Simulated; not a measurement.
An input:

```yaml
crystal:
  lattice:
    - [0.0, 2.3324620846, 2.3324620846]
    - [2.3324620846, 0.0, 2.3324620846]
    - [2.3324620846, 2.3324620846, 0.0]
  atoms:
    - { symbol: Mn, position: [0.0, 0.0, 0.0], spin: 3.0 }
    - { symbol: Mn, position: [0.5, 0.5, 0.5], spin: -3.0 }
hamiltonian:
  xc: revpbe
  pseudopotentials:
    kind: paw
    paw:
      Mn: "pseudopotentials/Mn.paw"
basis:
  ecutwfc: 420
  fft_grid_basis: typed
kpoints:
  mp_grid: { grid: [12, 12, 12], shift: [0, 0, 0] }
magnetization:
  spin_polarized: true
scf:
  occupations: { method: fermi_dirac, width: 0.05 }
relax:
  max_steps: 60
  f_tol: 0.01
  cell: {}
```

Terminal output

```
Engine: dft, x86_64-unknown-linux-gnu
Pseudopotentials: kind: paw
Pseudopotential: Mn, paw, valence charge 15, recommended cutoff 420 eV (normal) 
Functional definition: revPBE
  parameter kappa = 1.245
  parameter beta = 0.06672455060314922
  exchange = pbe_x(kappa = kappa, mu = beta*pi^2/3)
  correlation = pbe_c(beta = beta)
Crystal: 2 atoms, lattice volume = 25.379 Å³
Basis set: ecut = 420 eV, 531 PW (Γ), exchange–correlation on 48×48×48 points (8 copies of the dense FFT grid, shifted against one another)
Bands: 22, of which v1, the nominal top of the filled ones, is band 15 counted from 1 (14 counted from 0)
Symmetry: 48 space group operations
Space group: Fm-3m (ITA 225), of the structure as read, at distance tolerance 2.9e-5 Å
Magnetic group: BNS 225.121 (UNI 1623), of the structure as read, at distance tolerance 2.9e-5 Å
k-points: 72 of 1728
Non-local potential: Mn, projectors of the file, l = 0: 3, l = 1: 2, l = 2: 3, l = 3: 1
PAW form: soft (Blöchl's): semilocal exchange-correlation on the pseudo side does not see the compensation charge
PAW frozen core: Mn, regenerated for the run's functional, and the local potential with it (the file was generated under x = pbe(κ = 0.804, μ = 0.2195149727645171), c = pbe(β = 0.06672455060314922))
PAW one-centre angular grid: Mn, 590 points (default); XC on 64 Gauss nodes
Initial density: superposition of atomic densities (chi_scale 0.1, normalization cell)
Starting moments: Σ|m| = 6 μB on 2 of 2 sites
Starting magnetic order: antiferromagnet; a translation exchanges its spin sublattices: spin-degenerate at every k-point
Initial wavefunctions: pseudopotential atomic-orbital guess
Functional: x = revpbe(κ = 1.245, μ = 0.2195149727645171), c = pbe(β = 0.06672455060314922)
SCF iter   1: F=—  HF=-7801.522199 eV  |F-HF|=—  |Δ(HF+E_count)|=         —  Δρ=4.85e-2 (↑4.85e-2 ↓4.85e-2)  dr2=1.25e0  dr2_m=1.09e-1  M=0.000 μB ∫|m|=5.268 μB  β_m=0.30  ethr=3.10e-3  ⟨swp⟩=3.5  Hψ=5838  notcnv=0
Mixer restart at iter 1: flushing history
spin=Collinear: Kerker preconditioning applied to the charge; magnetization (m = ρ↑ − ρ↓) channel mixes plain (no charge-response kernel on spin).
SCF iter   2: F=—  HF=-7801.331453 eV  |F-HF|=—  |Δ(HF+E_count)|=   1.91e-1  Δρ=2.21e-2 (↑2.21e-2 ↓2.21e-2)  dr2=1.53e-1  dr2_m=3.73e-2  M=0.000 μB ∫|m|=5.312 μB  β_m=0.38  ethr=3.10e-3  ⟨swp⟩=2.2  Hψ=2567  notcnv=0  defer=90
SCF iter   3: F=—  HF=-7801.736834 eV  |F-HF|=—  |Δ(HF+E_count)|=         —  Δρ=4.16e-2 (↑4.16e-2 ↓4.16e-2)  dr2=1.93e-1  dr2_m=3.25e-1  M=0.000 μB ∫|m|=4.719 μB  β_m=1.00  ethr=5.11e-4  ⟨swp⟩=2.3  Hψ=2172  notcnv=0  defer=92
...
SCF iter   4: F=—  HF=-7802.976240 eV  |F-HF|=—  |Δ(HF+E_count)|=   1.97e-8  Δρ=1.30e-5 (↑1.30e-5 ↓1.30e-5)  dr2=1.57e-8  dr2_m=4.01e-8  M=0.000 μB ∫|m|=5.297 μB  β_m=0.82  ethr=1.86e-10  ⟨swp⟩=2.6  Hψ=2554  notcnv=0
SCF iter   5: F=—  HF=-7802.976240 eV  |F-HF|=—  |Δ(HF+E_count)|=   1.41e-7  Δρ=7.27e-6 (↑7.27e-6 ↓7.27e-6)  dr2=1.87e-8  dr2_m=7.55e-9  M=0.000 μB ∫|m|=5.297 μB  β_m=0.86  ethr=5.23e-11  ⟨swp⟩=2.0  Hψ=2698  notcnv=0
SCF iter   6: F=—  HF=-7802.976240 eV  |F-HF|=—  |Δ(HF+E_count)|=   7.59e-9  Δρ=4.10e-7 (↑4.10e-7 ↓4.10e-7)  dr2=2.05e-11  dr2_m=3.65e-11  M=0.000 μB ∫|m|=5.297 μB  β_m=0.93  ethr=5.23e-11  ⟨swp⟩=2.4  Hψ=2370  notcnv=0
SCF iter   7: F=—  HF=-7802.976240 eV  |F-HF|=—  |Δ(HF+E_count)|=   8.66e-9  Δρ=1.34e-7 (↑1.34e-7 ↓1.34e-7)  dr2=1.61e-11  dr2_m=2.57e-13  M=0.000 μB ∫|m|=5.297 μB  β_m=0.94  ethr=1.00e-12  ⟨swp⟩=2.3  Hψ=2153  notcnv=0
SCF iter   8: F=-7802.976240 eV  HF=-7802.976240 eV  |F-HF|=8.19e-12  |Δ(HF+E_count)|=  4.00e-11  Δρ=1.14e-7 (↑1.14e-7 ↓1.14e-7)  dr2=1.18e-11  dr2_m=1.07e-13  M=0.000 μB ∫|m|=5.297 μB  ethr=1.00e-12  ⟨swp⟩=4.0  Hψ=6449  notcnv=0
SCF 6 converged in 8 iterations: F = -7802.976240 eV  dr2 = 1.18e-11
relax step   6: F+E_penalty+E_count = -7802.97624024 eV  Δ(F+E_penalty+E_count) = -1.304e-3 eV  max|allowed force component| = 1.355e-45 eV/Å  Δτ_max = 0.0000 Å  P = +0.034 GPa  Ω = 28.073 Å³  stress off target by 3.45e-2 GPa  SCF on the basis re-selected at this cell (its energy is not comparable with the rows above)  (8 SCF iters)
basis re-selected at this cell: Δ(F+E_penalty+E_count) = -1.304e-3 eV, ΔP = +0.036 GPa vs the last step (what re-selecting the basis moved, of the pressure what is left beyond the Pulay correction that the steps carried, after the strain that the cell walked since its last selection, with what the two solves' SCF thresholds leave and, on support functions, any second-order correction that the steps lacked; it is no measure of the basis error at this ecutwfc). This SCF's stress stands 3.45e-2 GPa from its target on what of the cell is left free (relax.cell.stress_tol is 5.00e-2 GPa) and its largest allowed force component is 1.35e-45 eV/Å (relax.f_tol is 1.00e-2 eV/Å): within both
SCF converged after 8 iterations
Magnetization: 0.0000 μB (15.0000 up, 15.0000 down)
Absolute magnetization: 5.2969 μB (∫|ρ↑−ρ↓|, with the PAW one-centre terms)
Spin contamination: 2.1070 ħ² per cell (⟨S²⟩ above its minimum at these occupations)
Per-site moments (μB) at R_I (Å): [(2.473958119181034, 0.9950483150978645), (-2.473958119181034, 0.9950483150978645)]
Free energy (F): -7802.976240 eV
Harris-Foulkes:  -7802.976240 eV  (|F-HF|=8.19e-12)
Internal energy: -7802.960781 eV  (E = F + TS)
E sigma→0 (E₀):  -7802.968511 eV
Entropy (-TS):   -0.015459 eV (-7.730 meV/atom)
Fermi energy:    15.488146 eV
--- Per-component energies (eV) ---
  E_band       = -466.454583
  E_kinetic    = 609.289721
  E_local      = -3831.295249  (includes V_loc(G=0)·N_el)
  E_nonlocal   = 485.642815
  E_hartree    = 1580.047268
  E_xc         = -226.953722
  E_vxc        = -290.077030  (∫ρ·V_xc dr)
  E_paw        = -2608.795804  (= ΣΔE_a)
  E_vpaw       = -600.109080  (= ΣTr[D̂ρ^β])
  E_aug_tail   = -0.000018  (compensation charges beyond the density's cutoff)
  E_ewald      = -3810.824726
  E_core_change = -0.071063  (= ΣΔE_core)
  E_smearing   = -0.015459  (= −TS)
  E_closure    = -0.000000  (closes the sum)
  Σ components = -7802.976240   (vs F -7802.976240, Δ=0.00e0)
--- Forces (eV/Å), atoms counted from 1 ---
  atom   1  Mn    -0.00000000     0.00000000    -0.00000000
  atom   2  Mn     0.00000000    -0.00000000     0.00000000
  max |Σ_I F_I| component: 2.68e-29 eV/Å
--- Stress (GPa, compression-positive) ---
        0.034494       0.000000       0.000000
        0.000000       0.034494       0.000000
        0.000000       0.000000       0.034494
  P = ⅓ Tr σ = 0.0345 GPa (0.345 kbar)
--- Relaxed structure (5 steps of the walk, 5 accepted, 1 SCFs on fresh bases) ---
  F+E_penalty+E_count = -7802.97624024 eV   max|allowed force component| = 1.355e-45 eV/Å   (the final SCF, on the basis selected at the relaxed cell)
  cell:  # Å, volume = 28.0731 Å³
    - [-2.248233414370158e-33, 2.4122383396311866, 2.4122383396311866]
    - [2.4122383396311866, -4.6742076644615685e-33, 2.4122383396311866]
    - [2.4122383396311866, 2.4122383396311866, -6.49092675979588e-33]
  atoms:
    - { symbol: Mn, position: [0.0, 0.0, 0.0] }
    - { symbol: Mn, position: [0.5, 0.5, 0.5] }
```

The revPBE relaxation behind this (2 atoms in its input) took 7.9 s of wall time on 2 threads of Intel Xeon Platinum 8375C (Ice Lake). The host was shared, and the program was a development build.
